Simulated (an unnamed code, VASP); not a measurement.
# PC214 in two plane-wave programs, part 2 of 2

Aim: how closely do two programs agree when they are given the same cell, functional and k mesh? The cell is taken from a series of runs on this material, whose earlier steps may have relaxed, scaled, displaced or heated it; both programs get it as it stands.

VASP 6.6.1 and the unnamed code.

So far: Set-up; the unnamed code: single point, LDA.

## Step 3: VASP: single point, LDA

Level of this step: LDA, spin-polarised from a ferromagnetic start; plane waves and PAW (C, P) (VASP).

The same cell, functional (in two slightly different forms), mesh and smearing now go to VASP, with its own data sets.

Lines of VASP's logs that name or quote its potential files are left out.

File INCAR:

```
SYSTEM = PC214
PREC = Accurate
ENCUT = 520
EDIFF = 1E-06
NELM = 200
ISMEAR = -1
SIGMA = 0.01
LREAL = Auto
ALGO = Normal
GGA = PW92
NBANDS = 581
ISPIN = 2
MAGMOM = 0 0 0 0 0 0 0 0 0 0 0 0 0.01 0.01 0.01 0.06 0 0 0 0 0 0 0 0 0 0 0 0 0 0 0.02 0 0 0 0.01 0 0 0 0 0 0 0 0 0 0 0 0 0 0 0 0 0 0 0 0 0 0 0 0 0 0 0 0 0 0 0 0 0 0 0 0 0 0 0 0 0 0 0.02 0 0 0 0.01 0 0 0 0 0 0 0 0 0 0 0 0 0 0 0 0 0 0 0 0.01 0.01 0 0.02 0.02 0.06 0 0 0 0 0 0 0 0 0 0 0 0 0 0.01 0 0 0 0 0 0 0 0 0 0 0 0 0 0 0 0 0 0 0 0 0 0 0 0 0 0 0 0 0 0 0 0 0 0 0 0 0 0 0 0 0 0 0 0 0 0 0.01 0 0 0 0 0 0 0 0 0 0 0 0 0 0 0 0 0 0 0 0 0 0 0 0 0 0 0 0 0 0 0.01 0 0 0 0 0 0 0 0 0 0 0 0 0 0 0 0.01
LORBIT = 11
LWAVE = .FALSE.
LCHARG = .FALSE.
ISIF = 2
NUPDOWN = 1
LASPH = .TRUE.
GGA_COMPAT = .FALSE.
```

File POSCAR:

```
PC214
1.0
   10.5951880973      0.0000000000      0.0000000000
    0.0000000000     10.5951880973      0.0000000000
    0.0000000000      0.0000000000     10.5951880973
C P
214 1
Direct
    0.0006889800      0.0006770639      0.0003899245
    0.0018353472      0.1678449826      0.1676175317
[... 3 atom lines left out ...]
    0.0858999001      0.2520352826      0.2518581831
    0.2520418885      0.0859582214      0.2518683532
    0.2521038796      0.2521071201      0.0860876114
[... 3 atom lines left out ...]
    0.1706695539      0.1706888093      0.3354421574
[... 3 atom lines left out ...]
    0.2513781129      0.2515127398      0.4271731135
[... 10 atom lines left out ...]
    0.1707822370      0.3357973567      0.1707025737
[... 3 atom lines left out ...]
    0.2520466288      0.4272602279      0.2527770166
[... 1 atom line left out ...]
    0.0004898763      0.3340358275      0.3337908590
[... 1 atom line left out ...]
    0.1641087580      0.3331384717      0.5037465652
    0.1638239800      0.5044457315      0.3325774795
    0.0826807751      0.4172843190      0.4169321625
[... 1 atom line left out ...]
    0.2456742607      0.4170400812      0.5856208782
    0.2454774331      0.5861353763      0.4169912148
[... 3 atom lines left out ...]
    0.1645581187      0.5002616129      0.6681516331
[... 29 atom lines left out ...]
    0.3358182805      0.1708239570      0.1707256312
[... 3 atom lines left out ...]
    0.4272573785      0.2522885913      0.2528873943
[... 2 atom lines left out ...]
    0.3340426375      0.0005077461      0.3337904761
    0.3331686421      0.1641612650      0.5037132796
[... 1 atom line left out ...]
    0.5044978385      0.1638260493      0.3325460410
    0.4172892221      0.0827503315      0.4169091067
    0.4169845760      0.2457494908      0.5855745649
[... 1 atom line left out ...]
    0.5861499435      0.2455169195      0.4169592685
[... 3 atom lines left out ...]
    0.5002942928      0.1645850073      0.6681344274
[... 4 atom lines left out ...]
    0.3340407688      0.3340336440      0.0003941015
    0.3329831360      0.5042159890      0.1639607013
    0.5043005195      0.3329221763      0.1639116176
[... 1 atom line left out ...]
    0.4171679835      0.4171393491      0.0829476651
    0.4168015499      0.5858063511      0.2458192025
    0.5858660668      0.4168251881      0.2457844690
[... 1 atom line left out ...]
    0.3227176422      0.4976841842      0.4966629151
    0.4979225934      0.3227020702      0.4967585801
    0.4985790683      0.4984407095      0.3223637463
    0.4141522847      0.5791443569      0.5788133401
    0.5791876479      0.4141689474      0.5788327697
    0.5792992208      0.5792760186      0.4140952716
    0.3328028058      0.3328243910      0.6665863576
[... 2 atom lines left out ...]
    0.4978668497      0.4978581157      0.6634457601
    0.4159291737      0.4159320745      0.7491385074
[... 11 atom lines left out ...]
    0.3326803532      0.6672158392      0.3326273402
[... 1 atom line left out ...]
    0.4979278419      0.6640069132      0.4976686773
[... 1 atom line left out ...]
    0.4159278013      0.7494571522      0.4157468203
[... 43 atom lines left out ...]
    0.6672878881      0.3326803463      0.3326051741
    0.6640644236      0.4979288600      0.4976776101
[... 2 atom lines left out ...]
    0.7494772732      0.4159294980      0.4157462579
[... 35 atom lines left out ...]
    0.3750078269      0.3749863895      0.3747663441
```

File KPOINTS:

```
Automatic mesh
0
Gamma
1 1 1
0 0 0
```

The projector-augmented-wave data sets are C and P (LDA family, release 64).

Command:

```sh
> export OMP_NUM_THREADS=3
> mpirun -np 1 vasp_gam
```

Output:

```text
[banner, memory and clock lines left out]
running    1 mpi-ranks, on    1 nodes
[...]
Offloading initialized ...    1 GPUs detected
[...]
|                                                                             |
|               ----> ADVICE to this user running VASP <----                  |
|                                                                             |
|     You enforced a specific xc type in the INCAR file but a different       |
|     [... a line on the potential file left out ...]
|     I HOPE YOU KNOW WHAT YOU ARE DOING!                                     |
|                                                                             |

 LDA part: xc-table for (Slater(with rela. corr.)+PW92), standard interpolation
 POSCAR, INCAR and KPOINTS ok, starting setup
[...]
entering main loop
       N       E                     dE             d eps       ncg     rms          rms(c)
DAV:   1     0.594850946081E+04    0.59485E+04   -0.52706E+05  2324   0.155E+03
DAV:   2    -0.167346352813E+04   -0.76220E+04   -0.71371E+04  3046   0.355E+02
DAV:   3    -0.224807798868E+04   -0.57461E+03   -0.56784E+03  2904   0.928E+01
DAV:   4    -0.226221204720E+04   -0.14134E+02   -0.14069E+02  2912   0.158E+01
[...]
DAV:  16    -0.216837092624E+04    0.13808E-05   -0.27100E-05  2832   0.682E-03    0.107E-02
DAV:  17    -0.216837092704E+04   -0.79104E-06   -0.11158E-05  2728   0.312E-03    0.909E-03
DAV:  18    -0.216837092649E+04    0.54290E-06   -0.45044E-06  2008   0.198E-03
   1 F= -.21683709E+04 E0= -.21683667E+04  d E =-.855127E-02  mag=     1.0000
```

OUTCAR, selected parts (step 3):

```text
 magnetization (x)
# of ion       s       p       d       tot
------------------------------------------
    1        0.000   0.001   0.000   0.001
    2       -0.000   0.001   0.000   0.001
    3       -0.000   0.001   0.000   0.001
    4        0.000   0.001   0.000   0.001
    5       -0.000   0.001   0.000   0.001
    6        0.000   0.003   0.000   0.003
[...]
213        0.000   0.002   0.000   0.002
  214        0.000   0.002   0.000   0.002
  215       -0.001  -0.005   0.000  -0.007
--------------------------------------------------
tot          0.031   0.683   0.000   0.714
```

The run ends at a pressure of 1.57 GPa, with forces up to 0.49 eV/Å.

## Step 4: Side by side

Known differences besides the potentials themselves: VASP starts from the moments at which the unnamed code ended; the two LDA forms differ slightly; the cutoff is 420 eV in the unnamed code and 520 eV in VASP (PREC = Accurate, projectors in real space); VASP's log shows a relativistic correction to its local exchange, the unnamed code's none; site moments are counted in spheres of each program's own size. Total energies have different zeros and are not compared.

Both answers:

| quantity | unnamed code | VASP | difference |
| --- | --- | --- | --- |
| total moment, fixed by the input (μB) | 1.00 | 1.00 | 0.00 |
| moment on C16 (μB) | 0.06 | 0.08 | -0.02 |
| moment on C107 (μB) | 0.06 | 0.08 | -0.02 |

Forces on 7 of the 215 atoms, those with the largest forces and the largest differences (eV/Å; atoms numbered as in POSCAR):

| atom | unnamed code x, y, z | VASP x, y, z |
| --- | --- | --- |
| C16 | -0.326, -0.331, -0.099 | -0.299, -0.303, -0.124 |
| C31 | -0.347, -0.087, -0.371 | -0.318, -0.108, -0.346 |
| C78 | -0.084, -0.357, -0.377 | -0.106, -0.326, -0.352 |
| C84 | -0.078, 0.080, 0.092 | -0.081, 0.077, 0.100 |
| C105 | 0.085, 0.355, 0.372 | 0.106, 0.324, 0.349 |
| C106 | 0.348, 0.087, 0.371 | 0.319, 0.110, 0.347 |
| C107 | 0.330, 0.334, 0.097 | 0.303, 0.307, 0.120 |

The forces differ by 5.9 meV/Å r.m.s., which is 11.2 % of the r.m.s. force of 0.052 eV/Å (both taken over all components).

## Step 5: Outcome

```yaml
r_m_s_force_difference_single_point_lda: 5.9 meV/Å
```

In words: The r.m.s. force difference is 5.9 meV/Å (single point, LDA), within the 12 meV/Å picked in this series as the mark of a large difference. Such differences can come from data sets, numerical settings and the points named under the comparisons, not from the functional's error against experiment.

[Lines on the potential files, build, host, timing and source positions are cut from VASP's logs without a mark.]

[Logs are printed without paths, hosts, clocks, repeated set-up lines and the standing remarks that a program may print on its own settings, such as how far it seeks lower states.]

[Hosts, paths, dates, database ids (printed as entryN), source tags and the programs' standing remarks are cut or masked in the printed files.]

[VASP runs that did not converge can be left out without a line of their own.]
